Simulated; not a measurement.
# Si2Ni (Fm-3m): modes against biaxial strain in the (111) plane, part 2 of 3

Aim: how do the optical modes of Si2Ni (Fm-3m) shift and split under this strain?

DFT PBEsol, scalar-relativistic, plane waves, PAW; PAW set soft_1.

So far. Step 3 (Tight relaxation): The forces vanish by symmetry and the pressure is 0.000 GPa, within the tolerances set. The cell now holds 13.05 Å³/atom.

### Step 4. Zone-centre response at rest

The force constants come from the linear response of the density to a displacement.

The modes at rest are the reference of the series.

input.yaml reads:

```yaml
crystal:
  lattice:
    - [0.0, 2.6947936977, 2.6947936977]
    - [2.6947936977, 0.0, 2.6947936977]
    - [2.6947936977, 2.6947936977, 0.0]
  atoms:
    - { symbol: Si, position: [0.25, 0.25, 0.25] }
    - { symbol: Si, position: [0.75, 0.75, 0.75] }
    - { symbol: Ni, position: [0.0, 0.0, 0.0] }
kpoints:
  mp_grid: { grid: [16, 16, 16] }
hamiltonian:
  xc: pbesol
  pseudopotentials: { kind: paw, paw: { folder: soft_1 }, xc_functional: pbe }
scf:
  occupations: { method: methfessel_paxton, width: 0.2 }
output:
  eigenvalues: true
phonons:
  method: dfpt
```

The run is started by

```console
$ dft run input.yaml --threads 4 --pin off --max-ram 10240MiB --backend cpu --events-out ev --progress --plain --runs-dir out
```

Numbers of over 12 decimals in the logs are rounded to 6 here.

The program printed:

```text
zone centre: on kpoints.mp_grid the ground state, and the responses unless they are solved on pairs of k-points, stand on 349 of the mesh's 4096 k-points, reduced under 8 symmetry operations, with k and −k counted as one. Each operation leaves every solved displacement unchanged or reverses it
[...]
Crystal: 3 atoms, lattice volume = 39.139 Å³
Basis set: ecut = 420 eV, 749 PW (Γ), exchange–correlation on 54×54×54 points (8 copies of the dense FFT grid, shifted against one another)
Bands: 17, of which v1, the nominal top of the filled ones, is band 13 counted from 1 (12 counted from 0)
Symmetry: 48 space group operations
k-points: 349 of 4096 (irreducible under 8 space group operations, time reversal used)
[...]
SCF iter   1: F=—  HF=-7050.188545 eV  |F-HF|=—  |Δ(HF+E_count)|=         —  Δρ=8.45e-2  dr2=3.75e0  ethr=3.10e-3  ⟨swp⟩=5.3  Hψ=30135  notcnv=0
[...]
SCF iter  11: F=-7049.325919 eV  HF=-7049.325919 eV  |F-HF|=3.64e-12  |Δ(HF+E_count)|=  2.73e-12  S|Δr|=    0.00e0  Δρ=1.45e-7  dr2=7.24e-12  ethr=1.00e-12  ⟨swp⟩=6.2  Hψ=28271  notcnv=0
SCF 1 converged in 11 iterations: F = -7049.325919 eV  dr2 = 7.24e-12
[...]
DFPT response loops at Γ: preconditioner auto → Kerker (q_TF=auto, 2.549 Å⁻¹) (partly filled bands, converged f_vac=0.000); β = 1.00, the filter's whole step (`scf.mixing.beta` (0.50) is not read by the response loops under this deck's `scf.mixing.preconditioner`; to damp them name `kerker` or `kerker_dos`, under which they read `scf.mixing.beta`, and type it under 1.00, their step now; both keys bind the ground state too); Broyden in place of MSR1
SCF converged after 11 iterations
[...]
Free energy (F): -7049.325919 eV
[...]
Internal energy: -7049.325680 eV  (E = F + TS)
E sigma→0 (E₀):  -7049.325859 eV
Entropy (-TS):   -0.000238 eV (-0.079 meV/atom)
Fermi energy:    13.274194 eV
[...]
--- Band table (eV; the first three rows and the last of 349) ---
  k-point 0: bands = [... 9 lower, 9.7000, 13.0531, 15.0073, 15.0073, 15.0073, 15.4789, 15.4789, 15.4789]
  k-point 1: bands = [... 9 lower, 9.6883, 12.9823, 14.2100, 14.6319, 14.6319, 15.8693, 15.8693, 16.4046]
  k-point 2: bands = [... 9 lower, 9.6589, 12.4088, 13.8959, 14.1199, 14.1199, 16.2604, 16.2604, 17.3219]
  k-point 348: bands = [... 9 lower, 9.4745, 9.6002, 10.0423, 10.8040, 15.5183, 15.5183, 17.8402, 18.4974]
--- Phonons (Γ-DFPT): 2 representative perturbations + reference, on 349 of 4096 k-points (Σ response iterations 6) ---
  k mesh reduced under 8 symmetry operations, with k and −k counted as one. Each operation leaves every solved displacement unchanged or reverses it
  ASR residual: 6.613e-5 → 0.000e0 eV/Å²; symmetrization residual: 7.895e-7 eV/Å²
  ASR residual per site (eV/Å²): 2.73e-5 2.73e-5 6.61e-5
  Γ frequencies (cm⁻¹): 0.00 0.00 0.00 310.75 310.75 310.75 329.07 329.07 329.07
  non-analytic LO–TO correction: not included (Born effective charges unavailable; polar crystals: no LO–TO splitting at Γ)
```

Wall time 1.7 min (4 threads of Intel Xeon at 2.50GHz (Skylake/Cascade Lake), shared host); peak memory 0.96 GiB.

Reading the cycles: dr2 is the Hartree energy of the density residual (eV), the measure of convergence; HF is the Harris–Foulkes estimate of the energy, which meets the free energy F at convergence.

Numbers from this step:

* sum-rule residual before enforcement: 6.61e-5 eV/Å²
* point group: m-3m
* highest optical mode at the zone centre (no LO-TO term): 329.1 cm⁻¹
* lowest optical zone-centre mode: 310.8 cm⁻¹

Patterns of degenerate modes are one choice out of their space. Modes at Γ, with each element's share of the kinetic energy:

```csv
mode,frequency (cm⁻¹),symmetry,Si %,Ni %
1,0.0,acoustic,49,51
2,0.0,acoustic,49,51
3,0.0,acoustic,49,51
4,310.8,T1u,51,49
5,310.8,T1u,51,49
6,310.8,T1u,51,49
7,329.1,T2g,100,0
8,329.1,T2g,100,0
9,329.1,T2g,100,0
```

Displacements in mode 5 (310.8 cm⁻¹), the largest set to 1:
```
Si1 -0.19  0.33 -1.00
Si2 -0.19  0.33 -1.00
Ni3  0.18 -0.31  0.96
```

Displacements in mode 8 (329.1 cm⁻¹), the largest set to 1:
```
Si1 -0.05 -0.32 -1.00
Si2  0.05  0.32  1.00
Ni3  0.00  0.00  0.00
```

Before it was imposed, the acoustic sum rule was missed by 6.6e-5 eV/Å². Small misses are needed for a sound result but don't prove that mesh and cutoff are converged. The lowest optical mode is real, 311 cm⁻¹.

### Step 5. A member of the series: biaxial strain of +4 % in the (111) plane

The cell takes a biaxial strain of +4 % in the (111) plane. The strained lengths are held, while the rest of the cell and the atoms relax.

input.yaml, the sections that differ from step 4:

```yaml
crystal:
  lattice:
    - [-0.1085069781, 2.6940784675, 2.6940784675]
    - [2.6940784675, -0.1085069781, 2.6940784675]
    - [2.6940784675, 2.6940784675, -0.1085069781]
  atoms:
    - { symbol: Si, position: [0.2538605638, 0.2538605638, 0.2538605638] }
    - { symbol: Si, position: [0.7461394362, 0.7461394362, 0.7461394362] }
    - { symbol: Ni, position: [0.0, 0.0, 0.0] }
  conventional_axes: [[-1, 1, 0], [0, -1, 1], [1, 1, 1]]
output:
  forces: true
  stress: true
  eigenvalues: true
relax:
  adjacent_minimum: "off"
  f_tol: 0.001
  max_steps: 60
  cell: { stress_tol: 0.01, fix: [a, b, gamma] }
# kpoints, hamiltonian, scf: as in step 4
# phonons: removed
```

The program printed:

```text
[...]
Crystal: 3 atoms, lattice volume = 41.469 Å³
Basis set: ecut = 420 eV, 827 PW (Γ), exchange–correlation on 54×54×54 points (8 copies of the dense FFT grid, shifted against one another)
Bands: 17, of which v1, the nominal top of the filled ones, is band 13 counted from 1 (12 counted from 0)
Symmetry: 12 space group operations
[...]
k-points: 417 of 4096
[...]
--- Relaxed structure (4 steps of the walk, 4 accepted, 1 SCFs on fresh bases) ---
[...]
cell:  # Å, volume = 41.2069 Å³
    - [-0.119629, 2.682957, 2.682957]
    - [2.682957, -0.119629, 2.682957]
    - [2.682957, 2.682957, -0.119629]
  atoms:
    - { symbol: Si, position: [0.255068, 0.255068, 0.255068] }
    - { symbol: Si, position: [0.744932, 0.744932, 0.744932] }
    - { symbol: Ni, position: [0, 0, 0] }
[key lines of the parts left out:]
SCF converged after 6 iterations
Free energy (F): -7049.218519 eV
Fermi energy:    12.285226 eV
P = ⅓ Tr σ = -6.9841 GPa (-69.841 kbar)
```

The job ended after 47 s (4 threads; peak memory 0.6 GiB; 2.9 min of CPU time).

Step by step:

```csv
step,energy less that of the first step (eV),largest force component (eV/Å),pressure (GPa),volume (Å³)
1,0.0000,0.0377,-7.80,41.47
2,-0.0015,0.0171,-7.29,41.30
3,-0.0018,0.0007,-6.97,41.20
4,-0.0018,0.0002,-6.98,41.21
5*,-0.0017,0.0002,-6.98,41.21
```

Relaxation steps marked * repeat the geometry before them on a plane-wave basis chosen anew for their cell, so energy and pressure can jump there.

The run keeps the 12 symmetry operations that it works with, so distortions that break them were not tested.

```csv
"conventional cell, symmetrised",before,after,change
a (Å),3.963,3.963,+0.0 %
b (Å),3.963,3.963,+0.0 %
c (Å),9.145,9.087,-0.6 %
volume (Å³/atom),13.82,13.74,-0.6 %
```

The atoms that moved most (Å, as changes of fractional coordinates times the final cell):

```csv
atom,dx,dy,dz,length
Si2,-0.006,-0.006,-0.006,0.011
Si1,0.006,0.006,0.006,0.011
```

Final coordinates:

```
Si Ni
1.0
    -0.11963    2.68296    2.68296
     2.68296   -0.11963    2.68296
     2.68296    2.68296   -0.11963
Si Ni
2 1
Direct
  0.25507 0.25507 0.25507
  0.74493 0.74493 0.74493
  0.00000 0.00000 0.00000
```

This step gave:

* pressure: -6.984 GPa
* volume per atom: 13.74 Å³

The largest force component left is 0.24 meV/Å.

### Step 6. Modes of this member: biaxial strain of +4 % in the (111) plane

The zone-centre modes follow for biaxial strain of +4 % in the (111) plane.

input.yaml, the sections that differ from step 5:

```yaml
crystal:
  lattice:
    - [-0.1196288411, 2.6829566045, 2.6829566045]
    - [2.6829566045, -0.1196288411, 2.6829566045]
    - [2.6829566045, 2.6829566045, -0.1196288411]
  atoms:
    - { symbol: Si, position: [0.2550680155, 0.2550680155, 0.2550680155] }
    - { symbol: Si, position: [0.7449319845, 0.7449319845, 0.7449319845] }
    - { symbol: Ni, position: [0.0, 0.0, 0.0] }
output:
  eigenvalues: true
phonons:
  method: dfpt
# kpoints, hamiltonian, scf: as in step 5
# relax: removed
```

The program printed:

```text
[...]
Crystal: 3 atoms, lattice volume = 41.207 Å³
Basis set: ecut = 420 eV, 827 PW (Γ), exchange–correlation on 54×54×54 points (8 copies of the dense FFT grid, shifted against one another)
Bands: 17, of which v1, the nominal top of the filled ones, is band 13 counted from 1 (12 counted from 0)
Symmetry: 12 space group operations
k-points: 1098 of 4096 (irreducible under 2 space group operations, time reversal used)
[...]
SCF iter   1: F=—  HF=-7050.133412 eV  |F-HF|=—  |Δ(HF+E_count)|=         —  Δρ=9.16e-2  dr2=4.41e0  ethr=3.10e-3  ⟨swp⟩=5.4  Hψ=95049  notcnv=0
[...]
SCF iter  12: F=-7049.218519 eV  HF=-7049.218519 eV  |F-HF|=1.82e-12  |Δ(HF+E_count)|=  3.64e-12  S|Δr|=    0.00e0  Δρ=6.88e-8  dr2=1.37e-12  ethr=1.00e-12  ⟨swp⟩=4.7  Hψ=86420  notcnv=0
SCF 1 converged in 12 iterations: F = -7049.218519 eV  dr2 = 1.37e-12
[...]
SCF converged after 12 iterations
[...]
Free energy (F): -7049.218519 eV
[...]
Internal energy: -7049.218570 eV  (E = F + TS)
E sigma→0 (E₀):  -7049.218532 eV
Entropy (-TS):   0.000051 eV (0.017 meV/atom)
Fermi energy:    12.285227 eV
[...]
--- Band table (eV; the first three rows and the last of 1098) ---
  k-point 0: bands = [... 9 lower, 9.1007, 11.6060, 13.8238, 13.8238, 14.3104, 14.3104, 14.4092, 15.6506]
  k-point 1: bands = [... 9 lower, 9.0922, 11.5763, 13.1313, 13.4787, 14.1005, 14.6826, 15.3029, 15.7021]
  k-point 2: bands = [... 9 lower, 9.0716, 11.2509, 12.6498, 12.9944, 13.8351, 15.1788, 15.4896, 16.2671]
  k-point 1097: bands = [... 9 lower, 9.3127, 9.3127, 10.7726, 10.7726, 13.3007, 13.7514, 13.7514, 14.3928]
[...]
ASR residual: 2.783e-5 → 0.000e0 eV/Å²; symmetrization residual: 3.290e-6 eV/Å²
  ASR residual per site (eV/Å²): 6.68e-6 6.68e-6 2.78e-5
  Γ frequencies (cm⁻¹): 0.00 0.00 0.00 254.82 254.82 280.07 280.07 321.06 331.92
[...]
```

Run time: 2.2 min. Hardware: 4 threads; peak memory 2.4 GiB; 7.3 min of CPU time.

Numbers from this step:

* sum-rule residual before enforcement: 2.78e-5 eV/Å²
* point group: -3m
* highest optical mode at the zone centre (no LO-TO term): 331.9 cm⁻¹
* lowest optical zone-centre mode: 254.8 cm⁻¹

Patterns of degenerate modes are one choice out of their space. Modes at Γ, with each element's share of the kinetic energy:

```csv
mode,frequency (cm⁻¹),symmetry,Si %,Ni %
1,0.0,acoustic,49,51
2,0.0,acoustic,49,51
3,0.0,acoustic,49,51
4,254.8,Eu,51,49
5,254.8,Eu,51,49
6,280.1,Eg,100,0
7,280.1,Eg,100,0
8,321.1,A2u,51,49
9,331.9,A1g,100,0
```

Displacements in mode 5 (254.8 cm⁻¹), the largest set to 1:
```
Si1  0.00 -1.00  1.00
Si2  0.00 -1.00  1.00
Ni3  0.00  0.96 -0.96
```

Displacements in mode 8 (321.1 cm⁻¹), the largest set to 1:
```
Si1 -1.00 -1.00 -1.00
Si2 -1.00 -1.00 -1.00
Ni3  0.96  0.96  0.96
```

The lowest optical mode is real, 255 cm⁻¹, and the highest lies at 331.9 cm⁻¹.

### Step 7. A member of the series: biaxial strain of -4 % in the (111) plane

The cell takes a biaxial strain of -4 % in the (111) plane. The strained lengths are held, while the rest of the cell and the atoms relax.

input.yaml, the sections that differ from step 6:

```yaml
crystal:
  lattice:
    - [0.1223806007, 2.7093825506, 2.7093825506]
    - [2.7093825506, 0.1223806007, 2.7093825506]
    - [2.7093825506, 2.7093825506, 0.1223806007]
  atoms:
    - { symbol: Si, position: [0.2450616316, 0.2450616316, 0.2450616316] }
    - { symbol: Si, position: [0.7549383684, 0.7549383684, 0.7549383684] }
    - { symbol: Ni, position: [0.0, 0.0, 0.0] }
  conventional_axes: [[-1, 1, 0], [0, -1, 1], [1, 1, 1]]
output:
  forces: true
  stress: true
  eigenvalues: true
relax:
  adjacent_minimum: "off"
  f_tol: 0.001
  max_steps: 60
  cell: { stress_tol: 0.01, fix: [a, b, gamma] }
# kpoints, hamiltonian, scf: as in step 6
# phonons: removed
```

The program printed:

```text
[...]
Crystal: 3 atoms, lattice volume = 37.085 Å³
Basis set: ecut = 420 eV, 725 PW (Γ), exchange–correlation on 54×54×54 points (8 copies of the dense FFT grid, shifted against one another)
Bands: 17, of which v1, the nominal top of the filled ones, is band 13 counted from 1 (12 counted from 0)
Symmetry: 12 space group operations
[...]
k-points: 417 of 4096
[...]
--- Relaxed structure (4 steps of the walk, 4 accepted, 1 SCFs on fresh bases) ---
[...]
cell:  # Å, volume = 37.5043 Å³
    - [0.143288, 2.730290, 2.730290]
    - [2.730290, 0.143288, 2.730290]
    - [2.730290, 2.730290, 0.143288]
  atoms:
    - { symbol: Si, position: [0.243168, 0.243168, 0.243168] }
    - { symbol: Si, position: [0.756832, 0.756832, 0.756832] }
    - { symbol: Ni, position: [-1.477741956469135e-19, 0, 0] }
[key lines of the parts left out:]
SCF converged after 7 iterations
Free energy (F): -7049.208323 eV
Fermi energy:    13.964679 eV
P = ⅓ Tr σ = 7.9939 GPa (79.939 kbar)
```

Run time: 48 s. Hardware: 4 threads; peak memory 0.58 GiB; 2.7 min of CPU time.

(Part 2 of 3 ends here.)

[Logs are printed without paths, hosts, clocks, repeated set-up lines and the standing remarks that a program may print on its own settings, such as how far it seeks lower states.]

[Hosts, paths, dates, database ids (printed as entryN), source tags and the programs' standing remarks are cut or masked in the printed files.]
